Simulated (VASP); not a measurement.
# BAs: response to an epitaxial strain

BAs, F-43m (no. 216), 8 atoms in the cell. PBEsol, relaxations at fixed in-plane lattice; PAW potentials As, B (PBE set).

## Input

INCAR.step1:
```
SYSTEM = BAs
PREC = Accurate ; ENCUT = 600
EDIFF = 1E-8 ; ISMEAR = 0
SIGMA = 0.05 ; LREAL = .False.
LASPH = .True. ; NELM = 100
ALGO = Normal ; LWAVE = .False.
LCHARG = .False. ; GGA = PS
IBRION = 2 ; NSW = 60
ISIF = 3 ; EDIFFG = -0.002
POTIM = 0.5 ; KPAR = 4
```

INCAR.step2, as INCAR.step1 but for:
```
- EDIFFG = -0.002
+ EDIFFG = -5E-4
+ LATTICE_CONSTRAINTS = .FALSE. .FALSE. .TRUE.
```

KPOINTS:
```
Automatic mesh
0
Gamma
  6 6 6
  0 0 0
```

POSCAR.step1:
```
BAs
1.0
    4.7770000000      0.0000000000      0.0000000000
    0.0000000000      4.7770000000      0.0000000000
    0.0000000000      0.0000000000      4.7770000000
As B
4 4
Direct
    0.2500000000      0.2500000000      0.2500000000
    0.2500000000      0.7500000000      0.7500000000
    0.7500000000      0.2500000000      0.7500000000
    0.7500000000      0.7500000000      0.2500000000
    0.0000000000      0.0000000000      0.0000000000
    0.0000000000      0.5000000000      0.5000000000
    0.5000000000      0.0000000000      0.5000000000
    0.5000000000      0.5000000000      0.0000000000
```

POSCAR.step2:
```
BAs
1.0
    4.7775567994      0.0000000000      0.0000000000
    0.0000000000      4.7775567994      0.0000000000
    0.0000000000      0.0000000000      4.7775567994
As B
4 4
Direct
    0.2500000000      0.2500000000      0.2500000000
    0.2500000000      0.7500000000      0.7500000000
    0.7500000000      0.2500000000      0.7500000000
    0.7500000000      0.7500000000      0.2500000000
    0.0000000000      0.0000000000      0.0000000000
    0.0000000000      0.5000000000      0.5000000000
    0.5000000000      0.0000000000      0.5000000000
    0.5000000000      0.5000000000      0.0000000000
```

POSCAR.step4:
```
BAs
1.0
    4.7536690154      0.0000000000      0.0000000000
    0.0000000000      4.7536690154      0.0000000000
    0.0000000000      0.0000000000      4.7775567994
As B
4 4
Direct
    0.2500000000      0.2500000000      0.2500000000
    0.2500000000      0.7500000000      0.7500000000
    0.7500000000      0.2500000000      0.7500000000
    0.7500000000      0.7500000000      0.2500000000
    0.0000000000      0.0000000000      0.0000000000
    0.0000000000      0.5000000000      0.5000000000
    0.5000000000      0.0000000000      0.5000000000
    0.5000000000      0.5000000000      0.0000000000
```

POSCAR.step6:
```
BAs
1.0
    4.7656129074      0.0000000000      0.0000000000
    0.0000000000      4.7656129074      0.0000000000
    0.0000000000      0.0000000000      4.7775567994
As B
4 4
Direct
    0.2500000000      0.2500000000      0.2500000000
    0.2500000000      0.7500000000      0.7500000000
    0.7500000000      0.2500000000      0.7500000000
    0.7500000000      0.7500000000      0.2500000000
    0.0000000000      0.0000000000      0.0000000000
    0.0000000000      0.5000000000      0.5000000000
    0.5000000000      0.0000000000      0.5000000000
    0.5000000000      0.5000000000      0.0000000000
```

POSCAR.step8:
```
BAs
1.0
    4.7895006913      0.0000000000      0.0000000000
    0.0000000000      4.7895006913      0.0000000000
    0.0000000000      0.0000000000      4.7775567994
As B
4 4
Direct
    0.2500000000      0.2500000000      0.2500000000
    0.2500000000      0.7500000000      0.7500000000
    0.7500000000      0.2500000000      0.7500000000
    0.7500000000      0.7500000000      0.2500000000
    0.0000000000      0.0000000000      0.0000000000
    0.0000000000      0.5000000000      0.5000000000
    0.5000000000      0.0000000000      0.5000000000
    0.5000000000      0.5000000000      0.0000000000
```

POSCAR.step10:
```
BAs
1.0
    4.8014445833      0.0000000000      0.0000000000
    0.0000000000      4.8014445833      0.0000000000
    0.0000000000      0.0000000000      4.7775567994
As B
4 4
Direct
    0.2500000000      0.2500000000      0.2500000000
    0.2500000000      0.7500000000      0.7500000000
    0.7500000000      0.2500000000      0.7500000000
    0.7500000000      0.7500000000      0.2500000000
    0.0000000000      0.0000000000      0.0000000000
    0.0000000000      0.5000000000      0.5000000000
    0.5000000000      0.0000000000      0.5000000000
    0.5000000000      0.5000000000      0.0000000000
```

Commands (each step's output is kept before the next begins):
```
cat potpaw_PBE.64/As/POTCAR potpaw_PBE.64/B/POTCAR > POTCAR
cp INCAR.step1 INCAR
cp POSCAR.step1 POSCAR
mpirun -np 4 vasp_std > vasp.out
# POSCAR: the relaxed cell with a and b scaled by 1
cp INCAR.step2 INCAR
cp POSCAR.step2 POSCAR
mpirun -np 4 vasp_std > vasp.out
cp CONTCAR POSCAR
mpirun -np 4 vasp_std > vasp.out
# POSCAR: the relaxed cell with a and b scaled by 0.995
cp POSCAR.step4 POSCAR
mpirun -np 4 vasp_std > vasp.out
cp CONTCAR POSCAR
mpirun -np 4 vasp_std > vasp.out
# POSCAR: the relaxed cell with a and b scaled by 0.9975
cp POSCAR.step6 POSCAR
mpirun -np 4 vasp_std > vasp.out
cp CONTCAR POSCAR
mpirun -np 4 vasp_std > vasp.out
# POSCAR: the relaxed cell with a and b scaled by 1.0025
cp POSCAR.step8 POSCAR
mpirun -np 4 vasp_std > vasp.out
cp CONTCAR POSCAR
mpirun -np 4 vasp_std > vasp.out
# POSCAR: the relaxed cell with a and b scaled by 1.005
cp POSCAR.step10 POSCAR
mpirun -np 4 vasp_std > vasp.out
cp CONTCAR POSCAR
mpirun -np 4 vasp_std > vasp.out
```

## Result

- d ln c / d ln a, c relaxed at each in-plane lattice: -0.53
- Biaxial modulus (GPa): 311

Cells held at set in-plane strains, c relaxed:

| In-plane strain (%) | c (Å) | In-plane stress (GPa, compression positive) | Energy (meV/atom) | Gap on the mesh (eV) |
|---|---|---|---|---|
| -0.5 | 4.7902 | 1.59 | 0.7 | 1.02 |
| -0.2 | 4.7839 | 0.79 | 0.2 | 1.05 |
| 0.0 | 4.7777 | 0.00 | 0.0 | 1.08 |
| 0.2 | 4.7713 | -0.77 | 0.2 | 1.03 |
| 0.5 | 4.7650 | -1.52 | 0.6 | 0.98 |

VASP 6.6.1 took 344 s on 4 cores (AMD EPYC 9R45 (Zen 5)), a shared host.
